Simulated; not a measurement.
Sn7Ir3 under strain: ¹¹⁹Sn Mössbauer parameters

Cell: a structure deposited in the COD, relaxed with PBE at fixed cell and then changed (x compressed by 2 %, ions relaxed).

```
Sn Ir
1.0
    -4.58292    4.67645    4.67645
     4.58292   -4.67645    4.67645
     4.58292    4.67645   -4.67645
Sn Ir
14 6
Direct
  0.50000 0.75000 0.25000
  0.74931 0.50000 0.24931
  0.50000 0.25000 0.75000
  0.25069 0.50000 0.75069
  0.25069 0.75069 0.50000
  0.74931 0.24931 0.50000
  0.33015 0.33075 0.33075
  0.33015 0.99941 0.99941
  0.00000 0.99941 0.66925
  0.00000 0.33075 0.00059
  0.66985 0.00059 0.00059
  0.66985 0.66925 0.66925
  0.00000 0.66925 0.99941
  0.00000 0.00059 0.33075
  0.00000 0.34205 0.34205
  0.34271 0.00000 0.34271
  0.00000 0.65795 0.65795
  0.65729 0.00000 0.65729
  0.34271 0.34271 0.00000
  0.65729 0.65729 0.00000
```

Atoms are numbered from 1 in the order listed; like atoms form one site, named after its first atom.

The numbers come from a DFT calculation (PBE, plane waves and PAW, scalar-relativistic, 420 eV cutoff, Γ-centred 5×5×5 k-points, Fermi–Dirac smearing 0.05 eV).

Isomer shifts (against SnO₂) follow from the electron density at the nucleus, δ = α(ρ − ρ₀), with α = 0.099 mm s⁻¹ a₀³ and ρ₀ = 183191.44 a₀⁻³ from a line fitted to 8 measured compounds at this level of theory (rms miss 0.12 mm/s). ΔE_Q = ½eQV_zz(1 + η²/3)^½ with Q = -0.132 b for the 23.9 keV state.

**Question.** What would the ¹¹⁹Sn spectrum's parameters be?

**Answer.** 

```csv
site,atoms,first shell,ρ − ρ₀ (a₀⁻³),δ (mm/s),ΔE_Q (mm/s),η
Sn1,"1, 3",4 Ir at 2.72 Å; also 4 Sn at 3.27 Å,18.5,1.83,0.91,0.00
Sn2,"2, 4, 5, 6",4 Ir at 2.76 Å; also 4 Sn at 3.27–3.32 Å,19.2,1.90,0.87,0.02
Sn7,"7, 8, 9, 10, 11, 12, …","3 Ir at 2.72–2.73 Å, 4 Sn at 2.73–3.09 Å; also 2 Sn at 3.52 Å",18.1,1.79,-0.11,0.54
```

The shifts of Sn1, Sn2, Sn7 are in the range of covalently or intermetallically bonded tin.

The run finds no gap above 0.1 eV (a metal, or nearly one), so the gradients can move by 10 % or more with the k-mesh. Without spin–orbit coupling the gradients at and beside Ir can be off by some per cent, at some sites by more. At this changed cell the PBE pressure is 10 GPa.

Run time: the run behind this (20 atoms in its input) took 73 s (wall time) on 4 threads of Arm Neoverse V1. Command: `dft run input.yaml --threads 4 --pin off --max-ram 8192MiB --backend cpu --events-out ev --progress --plain --runs-dir out`. The host was shared, and the program was a development build.
